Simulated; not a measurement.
Method: DFT PBE, scalar-relativistic, plane waves, PAW. Settings: cutoff 420 eV, Γ-centred meshes spaced at most about 0.3 Å⁻¹, and about 0.25 Å⁻¹ or finer for metals (2π included), Gaussian smearing. Spin is collinear.

These are static total energies at zero pressure.

Compare these two cells of ScTiTe3, each relaxed at this level.

A. (parallel moments up to 0.7 μB)

```yaml
crystal:
  lattice:
    - [1.95429, -6.63792, 0.00000]
    - [1.95429, 6.63792, 0.00000]
    - [0.00000, 0.00000, 10.09468]
  atoms:
    - { symbol: Sc, position: [0.24539, 0.75461, 0.25000] }
    - { symbol: Sc, position: [0.75461, 0.24539, 0.75000] }
    - { symbol: Ti, position: [0.00000, 0.00000, 0.00000] }
    - { symbol: Ti, position: [0.00000, 0.00000, 0.50000] }
    - { symbol: Te, position: [0.08827, 0.91173, 0.75000] }
    - { symbol: Te, position: [0.91173, 0.08827, 0.25000] }
    - { symbol: Te, position: [0.35510, 0.64490, 0.93805] }
    - { symbol: Te, position: [0.64490, 0.35510, 0.43805] }
    - { symbol: Te, position: [0.64490, 0.35510, 0.06196] }
    - { symbol: Te, position: [0.35510, 0.64490, 0.56195] }
```

B. (parallel moments up to 0.4 μB)

```yaml
crystal:
  lattice:
    - [3.46249, 1.99907, 6.78401]
    - [-3.46249, 1.99907, 6.78401]
    - [0.00000, -3.99813, 6.78401]
  atoms:
    - { symbol: Sc, position: [0.00000, 0.00000, 0.00000] }
    - { symbol: Sc, position: [0.50000, 0.50000, 0.50000] }
    - { symbol: Ti, position: [0.83713, 0.83713, 0.83713] }
    - { symbol: Ti, position: [0.16287, 0.16287, 0.16287] }
    - { symbol: Te, position: [0.07290, 0.75278, 0.42702] }
    - { symbol: Te, position: [0.75278, 0.42702, 0.07290] }
    - { symbol: Te, position: [0.57298, 0.92710, 0.24722] }
    - { symbol: Te, position: [0.42702, 0.07290, 0.75278] }
    - { symbol: Te, position: [0.24722, 0.57298, 0.92710] }
    - { symbol: Te, position: [0.92710, 0.24722, 0.57298] }
```

Question: Which is lower in energy, and by how much?

Answer: B is lower, by 108 meV/atom. A has space group Cmcm (No. 63), 26.2 Å³/atom and no gap on its mesh; B has space group R-3 (No. 148), 28.2 Å³/atom and no gap. Counting Te atoms around Sc and Ti (those within 1.25 times the shortest such distance or 1.15 times the sum of covalent radii, 1.27 where that leaves under three; a plus sign parts nearer from farther groups), A has Sc 6+2, Ti 6 and B has Sc 6, Ti 6. The lower one is the more open, so pressure narrows the difference. Both come from invented guesses.

Spin–orbit coupling, which can matter for Te, is left out. The magnetic state reached may not be the lowest. Cells relaxed within their symmetry can be saddle points. Some structure types and database cells were kept out of the candidates from the start, so a known form may be missing.
